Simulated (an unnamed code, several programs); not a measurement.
SrI2 built on the rutile prototype, relaxed with PBE in the unnamed code (plane waves, PAW): the symmetry is P4_2/mnm (No. 136, tetragonal); conventional cell a = 7.754 Å, c = 4.997 Å, 50.08 Å³ an atom. Sr has 6 I at 3.30–3.32 Å; I has 3 Sr at 3.30–3.32 Å. The cell was then scaled with its shape and fractional coordinates held, which makes it stiffer than a relaxed compression. Spin-unpolarised throughout. Whether this structure exists isn't addressed.

```tsv
V (Å³/atom)	E (meV/atom)
47.076	11.20
50.080	0.00
51.583	2.40
53.085	9.08
```

Question: Pass a cubic E = c₀ + c₁u + c₂u² + c₃u³, with u = V − 50.456 Å³, through these points.

Answer: c₀ = 0.16, c₁ = +0.824, c₂ = 1.080, c₃ = -0.0388 (meV and Å³).

Question: Where is the minimum, and what bulk modulus follows?

Answer: dE/du = 0 at u = -0.374, so V₀ = 50.08 Å³. B = V₀ d²E/dV² = 50.08 × (2c₂ + 6c₃u) = 50.08 × 2.246 = 112 meV/Å³, and 1 meV/Å³ is 0.16022 GPa: 18 GPa. A third-order Birch-Murnaghan fit to all five points gives 50.07 Å³ and 18 GPa.

Question: Predict the energy and the pressure at the withheld volume, 48.578 Å³.

Answer: With u = -1.878: E ≈ 2.68 meV and P = −dE/dV ≈ +0.58 GPa. The run gives 2.63 meV and, from its stress, +0.58 GPa.

Time and hardware: 5 of the runs behind this (PBE single point; inputs of 6 atoms) took 8.2 to 9.1 s of wall time each (median 8.5 s), on 2 threads of Arm Neoverse V1. Launch command: `dft run input.yaml --threads 2 --pin off --max-ram 3686MiB --backend cpu --events-out ev --progress --plain --runs-dir out`. The hosts were shared, so the times are rough. The unnamed code was a development build.
